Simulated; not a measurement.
**Levels of theory for GaB₃Sb₄ (ordering on zincblende)**

All numbers come from a PAW code. No magnetic order and no zero-point or thermal motion; the cell was built from a prototype and may be hypothetical.

Structure: GaB₃Sb₄ as one 8-atom ordering (R3m) on the zincblende lattice, at its r2SCAN minimum. It is trigonal, R3m (No. 160); a = 3.845 Å, c = 38.394 Å in the conventional setting, 20.48 Å³ an atom. B is surrounded by 4 Sb at 2.28–2.33 Å; B is surrounded by 4 Sb at 2.28–2.34 Å; Ga is surrounded by 4 Sb at 2.51–2.62 Å; Sb is surrounded by 4 B at 2.28–2.33 Å; Sb is surrounded by 3 B at 2.34 Å and 1 Ga at 2.62 Å; Sb is surrounded by 1 B at 2.28 Å and 3 Ga at 2.51 Å.

```xyz
8
Lattice="1.9223 1.1099 12.7981 -1.9223 1.1099 12.7981 0.0000 -2.2197 12.7981" Properties=species:S:1:pos:R:3 pbc="T T T"
B     1.9223    1.1099   12.6053
B     0.0000    0.0000    9.6043
B     0.0000    0.0000   19.3996
Ga    0.0000    0.0000   28.8510
Sb    0.0000    0.0000   11.8838
Sb    0.0000    0.0000   21.6806
Sb    0.0000    0.0000   31.4688
Sb    0.0000    0.0000    2.0865
```

Relaxed lattice by functional, symmetry kept:
```csv
functional,k mesh,a (Å),c (Å),volume (Å³/atom)
PBE,8×8×8,3.864,38.687,20.84
r2SCAN,8×8×8,3.845,38.394,20.48
```

Band edges at fixed r2SCAN geometry:
```
  level  k mesh             gap (eV)      kind  edges  least direct gap (eV)        rough cost
    PBE   8×8×8  none (overlap 0.33)         –      –                      –  2.2 core-minutes
PBE+SOC   8×8×8  none (overlap 0.31)         –      –                      –   13 core-minutes
 r2SCAN   8×8×8  none (overlap 0.20)         –      –                      –    4 core-minutes
  HSE06   4×4×4                 0.06  indirect  Γ → F                   0.53   40 core-minutes
```
All runs use a smearing of 0.02 eV.
Wave cutoffs: 420 eV, 500 eV (r2SCAN).
Costs come from shared machines and give only the order; PBE's includes the band path. The runs had 4 threads of Intel(R) Xeon(R) Processor @ 2.50GHz (Skylake/Cascade Lake), on a shared host.

The HSE06 gap is indirect, 0.06 eV (Γ to F), below the direct gap of 0.53 eV at Γ. (This is within a few times the smearing of 0.02 eV, so the filling near the edges can be smeared.) PBE+SOC gives no gap: the lowest nominally empty band dips 0.31 eV below the top of the last filled one (its bottom at F, the top at T), so the cell is a metal or semimetal at this level.

The levels disagree on the kind of gap: indirect with HSE06; no gap with PBE, PBE+SOC, r2SCAN.

Only the levels marked +SOC include spin-orbit coupling.
